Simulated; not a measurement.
## Structure optimisation: hafnium, fcc

Computed with DFT, revPBE, plane waves (420 eV) with PAW, scalar-relativistic. The PAW files were generated under PBE, with cores re-solved for the functional.

k-point mesh 12×12×12, Fermi-Dirac smearing 0.1 eV, no spin polarisation. Cell and atoms relax.

Starting structure:

```
Hf
1.0
     0.00000    2.23672    2.23672
     2.23672    0.00000    2.23672
     2.23672    2.23672    0.00000
Hf
1
Direct
  0.00000 0.00000 0.00000
```

**Question.** What cell does the relaxation end in?

**Answer.** Fm-3m with a = 4.518 Å; 23.05 Å³ per atom against 22.38 at the start (3.0 %).

**Question.** How much energy does the relaxation gain?

**Answer.** 6.2 meV per atom.

Path of the relaxation (the plane waves are chosen anew near the end, which can shift the energy a little):

```csv
step,E − E(final) (meV/atom),V (Å³/atom),P (GPa),max force (eV/Å)
0,6.15,22.380,3.00,0.000
1,0.21,23.077,-0.10,0.000
2,0.20,23.053,0.00,0.000
3,0.00,23.053,0.00,0.000
```

Timing: the revPBE relaxation behind this took 4.2 s of wall time on 2 threads (processor not recorded). The program was a development build.
